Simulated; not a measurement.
Theory: DFT PBE, scalar-relativistic, plane waves, PAW. All cells share a 420 eV cutoff and Γ-centred k meshes spaced at most about 0.3 Å⁻¹ (about 0.25 or finer for metals, 2π included). No spin polarisation.

Each guess is relaxed in cell and atoms at zero pressure, on a coarse mesh first where it starts far from rest and then on a converged one. The steps can't lower the symmetry of the start, but it can rise. Energies are static (0 K, no zero-point motion).

Two unrelaxed guesses for Sb5O:

A.

```yaml
crystal:
  lattice:
    - [6.24747, 0.00000, 0.00000]
    - [-3.12373, 5.41047, 0.00000]
    - [0.00000, 0.00000, 5.02442]
  atoms:
    - { symbol: Sb, position: [0.50000, 0.00000, 0.50000] }
    - { symbol: Sb, position: [0.50000, 0.50000, 0.50000] }
    - { symbol: Sb, position: [0.00000, 0.50000, 0.50000] }
    - { symbol: Sb, position: [0.33333, 0.66667, 0.00000] }
    - { symbol: Sb, position: [0.66667, 0.33333, 0.00000] }
    - { symbol: O, position: [0.00000, 0.00000, 0.00000] }
```

B.

```yaml
crystal:
  lattice:
    - [0.00000, 4.20420, 4.20420]
    - [4.20420, 0.00000, 4.20420]
    - [4.20420, 4.20420, 0.00000]
  atoms:
    - { symbol: Sb, position: [0.25000, 0.25000, 0.25000] }
    - { symbol: Sb, position: [0.12500, 0.62500, 0.62500] }
    - { symbol: Sb, position: [0.62500, 0.62500, 0.62500] }
    - { symbol: Sb, position: [0.62500, 0.12500, 0.62500] }
    - { symbol: Sb, position: [0.62500, 0.62500, 0.12500] }
    - { symbol: O, position: [0.00000, 0.00000, 0.00000] }
```

Question: Where do they end, and which end is lower?

Answer: A ends lower, by 46 meV/atom. A: P6/mmm at 28.3 Å³/atom → P6/mmm at 28.2 Å³/atom; B: F-43m at 24.8 Å³/atom → F-43m at 26.7 Å³/atom. Counting Sb atoms around O (those within 1.25 times the shortest such distance or 1.15 times the sum of covalent radii; a plus sign parts nearer from farther groups; the shortest distance is added where it is long for a bond), the end of A has O 6+12 from 3.4 Å and the end of B has O 16 from 3.6 Å. The end of A holds Sb–Sb nets (shortest 2.94 Å); the end of B holds Sb–Sb bonds in all directions (shortest 3.00 Å). End of A. Conventional cell: a = 5.884 Å, c = 5.651 Å. Around Sb on a site of symmetry mmm lie 4 Sb at 2.94 Å and 4 Sb at 3.30 Å; around Sb on a site of symmetry -6m2 lie 9 Sb at 3.30–3.40 Å and 3 O at 3.40 Å; around O lie 6 Sb at 3.40 Å (long contacts). End of B. Conventional cell: a = 8.622 Å. Sb on a site of symmetry -43m is surrounded by 12 Sb at 3.58 Å and 4 O at 3.73 Å; Sb on a site of symmetry 3m is surrounded by 6 Sb at 3.00–3.10 Å, 3 O at 3.57 Å and 3 Sb at 3.58 Å; O is surrounded by 16 Sb at 3.57–3.73 Å (long contacts).

Ends held by symmetry can be saddle points. Neither end is the lowest form computed: that has space group I4/mmm (No. 139) and lies 0.54 eV/atom below the better end. Even the lowest of the cells shown lies +0.62 eV/atom against the elements. Spin–orbit coupling, which can matter for Sb, is left out. Some structure types and database cells were kept out of the candidates from the start, so a known form may be missing.
